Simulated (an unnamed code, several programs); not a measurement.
An ordered 4-atom cell of CdHgTe₂ on the zincblende lattice (R3m), relaxed with r2SCAN in the unnamed code (plane waves, PAW): it is trigonal, R3m (No. 160); conventional cell a = 4.647 Å, c = 22.709 Å, 35.39 Å³ an atom. Around Cd lie 4 Te at 2.84 Å; around Hg lie 4 Te at 2.85 Å; around Te lie 3 Cd at 2.84 Å and 1 Hg at 2.85 Å; around Te lie 1 Cd at 2.84 Å and 3 Hg at 2.85 Å. The cell was then scaled with its shape and fractional coordinates held, which makes it stiffer than a relaxed compression. The structure was generated, not taken from experiment, and needn't be the ground state; spin polarisation is off.

| V (Å³/atom) | E (meV/atom) |
| --- | --- |
| 33.263 | 17.90 |
| 34.324 | 4.18 |
| 35.386 | 0.00 |
| 37.509 | 14.25 |

**Question.** Pass a cubic E = c₀ + c₁u + c₂u² + c₃u³, with u = V − 35.120 Å³, through these points.

**Answer.** c₀ = 0.23, c₁ = -1.853, c₂ = 3.735, c₃ = -0.2105 (meV and Å³).

**Question.** Where is the minimum, and what bulk modulus follows?

**Answer.** dE/du = 0 at u = +0.254, so V₀ = 35.37 Å³. B = V₀ d²E/dV² = 35.37 × (2c₂ + 6c₃u) = 35.37 × 7.149 = 253 meV/Å³, and 1 meV/Å³ is 0.16022 GPa: 41 GPa. A third-order Birch-Murnaghan fit to all five points gives 35.38 Å³ and 40 GPa.

**Question.** Predict the energy and the pressure at the withheld volume, 36.447 Å³.

**Answer.** With u = +1.327: E ≈ 3.86 meV and P = −dE/dV ≈ -1.11 GPa. The run gives 3.80 meV and, from its stress, -1.11 GPa.

Timing: 5 of the runs behind this (r2SCAN single point; inputs of 4 atoms) took 30 to 34 s of wall time each (median 31 s), on 2 threads of Arm Neoverse N1. Launch command: `dft run input.yaml --threads 2 --pin off --max-ram 2764MiB --backend cpu --events-out ev --progress --plain --runs-dir out`. The hosts were shared with other jobs. The unnamed code was a development build.
